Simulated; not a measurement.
Input

```yaml
crystal:
  lattice:
    - [14.0, 0.0, 0.0]
    - [0.0, 14.4, 0.0]
    - [0.0, 0.0, 14.8]
  atoms:
    - { symbol: Au, position: [0.5, 0.5, 0.5], spin: 3.0 }
  symmetry: { detect: false, time_reversal: true }
hamiltonian:
  xc: rpbe
  pseudopotentials:
    kind: paw
    paw:
      Au: "pseudopotentials/Au.paw"
basis:
  ecutwfc: 420
  fft_grid_basis: typed
kpoints:
  mp_grid: { grid: [1, 1, 1], shift: [0, 0, 0] }
magnetization:
  spin_polarized: true
scf:
  occupations: { method: fermi_dirac, width: 0.01 }
```

and its output:

```
Engine: dft, aarch64-unknown-linux-gnu
Pseudopotentials: kind: paw
Pseudopotential: Au, paw, valence charge 19, recommended cutoff 420 eV (normal) 
Functional definition: RPBE
  parameter kappa = 0.804
  parameter beta = 0.06672455060314922
  exchange = rpbe_x(kappa = kappa, mu = beta*pi^2/3)
  correlation = pbe_c(beta = beta)
Crystal: 1 atoms, lattice volume = 2983.680 Å³
Basis set: ecut = 420 eV, 58327 PW (Γ)
Bands: 15, of which v1, the nominal top of the filled ones, is band 10 counted from 1 (9 counted from 0)
Symmetry: 1 space group operations
k-points: 1
Non-local potential: Au, projectors of the file, l = 0: 3, l = 1: 2, l = 2: 2, l = 3: 1
PAW form: soft (Blöchl's): semilocal exchange-correlation on the pseudo side does not see the compensation charge
PAW frozen core: Au, regenerated for the run's functional, and the local potential with it (the file was generated under x = pbe(κ = 0.804, μ = 0.2195149727645171), c = pbe(β = 0.06672455060314922))
PAW one-centre angular grid: Au, 590 points (default); XC on 64 Gauss nodes
Initial density: superposition of atomic densities (neutral atoms: chi_scale 0, normalization atom)
Starting moments: Σ|m| = 3 μB on 1 of 1 site
Initial wavefunctions: pseudopotential atomic-orbital guess
Functional: x = rpbe, c = pbe(β = 0.06672455060314922)
iter 1 solved again at ethr=6.95e-6 eV; its pass at ethr=3.10e-3 eV (dr2=1.32e-3 eV) is discarded
SCF iter   1: F=—  HF=-13159.936560 eV  |F-HF|=—  |Δ(HF+E_count)|=         —  Δρ=1.26e-2 (↑1.25e-2 ↓1.26e-2)  dr2=1.31e-3  dr2_m=4.32e0  M=1.000 μB ∫|m|=1.000 μB  β_m=0.30  ethr=6.95e-6  ⟨swp⟩=4.5  Hψ=287  notcnv=0
spin=Collinear: Resta preconditioning applied to the charge; magnetization (m = ρ↑ − ρ↓) channel mixes plain (no charge-response kernel on spin).
SCF iter   2: F=—  HF=-13160.451642 eV  |F-HF|=—  |Δ(HF+E_count)|=   5.15e-1  Δρ=9.12e-3 (↑9.05e-3 ↓9.12e-3)  dr2=4.15e-4  dr2_m=2.26e0  M=1.000 μB ∫|m|=1.000 μB  β_m=0.30  ethr=6.88e-6  ⟨swp⟩=6.0  Hψ=94  notcnv=0
SCF iter   3: F=—  HF=-13160.721251 eV  |F-HF|=—  |Δ(HF+E_count)|=   2.70e-1  Δρ=6.60e-3 (↑6.60e-3 ↓6.55e-3)  dr2=8.08e-5  dr2_m=1.18e0  M=1.000 μB ∫|m|=1.000 μB  β_m=0.30  ethr=2.18e-6  ⟨swp⟩=4.0  Hψ=92  notcnv=0  defer=1
SCF iter   4: F=—  HF=-13160.863341 eV  |F-HF|=—  |Δ(HF+E_count)|=   1.42e-1  Δρ=4.79e-3 (↑4.74e-3 ↓4.79e-3)  dr2=1.39e-4  dr2_m=6.20e-1  M=1.000 μB ∫|m|=1.004 μB  β_m=0.30  ethr=4.25e-7  ⟨swp⟩=4.0  Hψ=82  notcnv=0  defer=1
SCF iter   5: F=—  HF=-13160.938429 eV  |F-HF|=—  |Δ(HF+E_count)|=   7.51e-2  Δρ=3.47e-3 (↑3.44e-3 ↓3.47e-3)  dr2=2.98e-5  dr2_m=3.26e-1  M=1.000 μB ∫|m|=1.016 μB  β_m=0.30  ethr=4.25e-7  ⟨swp⟩=3.5  Hψ=78  notcnv=0  defer=1
SCF iter   6: F=—  HF=-13160.978375 eV  |F-HF|=—  |Δ(HF+E_count)|=   3.99e-2  Δρ=2.52e-3 (↑2.49e-3 ↓2.52e-3)  dr2=2.54e-5  dr2_m=1.72e-1  M=1.000 μB ∫|m|=1.028 μB  β_m=0.30  ethr=1.57e-7  ⟨swp⟩=3.0  Hψ=69  notcnv=0  defer=1
Mixer restart at iter 6: flushing history
spin-set hold released at iteration 6 (site moments contracting): the magnetisation degrees of freedom join the quasi-Newton model from the next iteration; the mixer history was flushed
SCF iter   7: F=—  HF=-13160.999651 eV  |F-HF|=—  |Δ(HF+E_count)|=   2.13e-2  Δρ=1.82e-3 (↑1.82e-3 ↓1.82e-3)  dr2=1.70e-6  dr2_m=9.06e-2  M=1.000 μB ∫|m|=1.039 μB  β_m=0.65  ethr=1.34e-7  ⟨swp⟩=4.0  Hψ=87  notcnv=0  defer=1
SCF iter   8: F=—  HF=-13161.024348 eV  |F-HF|=—  |Δ(HF+E_count)|=   2.47e-2  Δρ=4.30e-5 (↑2.42e-5 ↓4.30e-5)  dr2=5.81e-5  dr2_m=2.00e-5  M=1.000 μB ∫|m|=1.072 μB  β_m=0.59  ethr=8.97e-9  ⟨swp⟩=4.0  Hψ=107  notcnv=0  defer=1
SCF iter   9: F=—  HF=-13161.024371 eV  |F-HF|=—  |Δ(HF+E_count)|=   2.38e-5  Δρ=2.09e-5 (↑2.09e-5 ↓1.18e-5)  dr2=1.92e-5  dr2_m=4.30e-6  M=1.000 μB ∫|m|=1.073 μB  β_m=0.52  ethr=8.97e-9  ⟨swp⟩=3.0  Hψ=64  notcnv=0  defer=1
SCF iter  10: F=—  HF=-13161.024372 eV  |F-HF|=—  |Δ(HF+E_count)|=   2.17e-7  Δρ=9.21e-6 (↑8.05e-6 ↓9.21e-6)  dr2=1.31e-7  dr2_m=2.00e-6  M=1.000 μB ∫|m|=1.074 μB  β_m=0.74  ethr=8.97e-9  ⟨swp⟩=3.0  Hψ=59  notcnv=0  defer=1
SCF iter  11: F=—  HF=-13161.024377 eV  |F-HF|=—  |Δ(HF+E_count)|=   5.76e-6  Δρ=5.09e-7 (↑4.99e-7 ↓5.09e-7)  dr2=7.86e-10  dr2_m=6.77e-9  M=1.000 μB ∫|m|=1.074 μB  β_m=0.80  ethr=5.26e-10  ⟨swp⟩=3.0  Hψ=68  notcnv=0
SCF iter  12: F=-13161.024377 eV  HF=-13161.024377 eV  |F-HF|=2.40e-9  |Δ(HF+E_count)|=   2.52e-8  Δρ=3.50e-8 (↑3.50e-8 ↓2.53e-8)  dr2=1.40e-11  dr2_m=1.97e-11  M=1.000 μB ∫|m|=1.074 μB  ethr=4.14e-12  ⟨swp⟩=3.0  Hψ=72  notcnv=0
SCF 1 converged in 12 iterations: F = -13161.024377 eV  dr2 = 1.40e-11
iteration 12: the least curvature of the free energy that was read at this close is 0.694 (0.896 in the run's own bands): not negative
SCF converged after 12 iterations
Magnetization: 1.0000 μB (10.0000 up, 9.0000 down)
Absolute magnetization: 1.0643 μB (∫|ρ↑−ρ↓|, with the PAW one-centre terms)
Spin contamination: 0.0013 ħ² per cell (⟨S²⟩ above its minimum at these occupations)
Per-site moments (μB) at R_I (Å): [(0.9999899380458196, 5.775)]
Free energy (F): -13161.024377 eV
Harris-Foulkes:  -13161.024377 eV  (|F-HF|=2.40e-9)
Internal energy: -13161.024377 eV  (E = F + TS)
E sigma→0 (E₀):  -13161.024377 eV
Fermi energy:    -5.467795 eV
--- Per-component energies (eV) ---
  E_band       = -644.658999
  E_kinetic    = 608.119134
  E_local      = -6076.058043  (includes V_loc(G=0)·N_el)
  E_nonlocal   = 76.393850
  E_hartree    = 2691.581121
  E_xc         = -225.643479
  E_vxc        = -270.700326  (∫ρ·V_xc dr)
  E_paw        = -9723.521681  (= ΣΔE_a)
  E_vpaw       = -365.577098  (= ΣTr[D̂ρ^β])
  E_aug_tail   = 0.001476  (compensation charges beyond the density's cutoff)
  E_ewald      = -511.849552
  E_core_change = -0.047204  (= ΣΔE_core)
  E_smearing   = -0.000000  (= −TS)
  E_closure    = 0.000000  (closes the sum)
  Σ components = -13161.024377   (vs F -13161.024377, Δ=0.00e0)
--- Band table (eV) ---
  k-point 0 ↑: bands = ["-107.8934", "-59.4489", "-59.4489", "-59.4488", "-6.7845", "-6.7845", "-6.7845", "-6.7845", "-6.7845", "-5.8373", "-0.8430", "-0.8417", "-0.8399", "-0.0690", "0.6593"]
  k-point 0 ↓: bands = ["-107.8924", "-59.4405", "-59.4405", "-59.4405", "-6.4891", "-6.4891", "-6.4891", "-6.4891", "-6.4891", "-5.0983", "-0.3265", "-0.3240", "-0.3209", "0.0938", "0.7675"]
```

Time and hardware: the run behind this took 38 s of wall time on 2 threads (processor not recorded). The program was a development build.
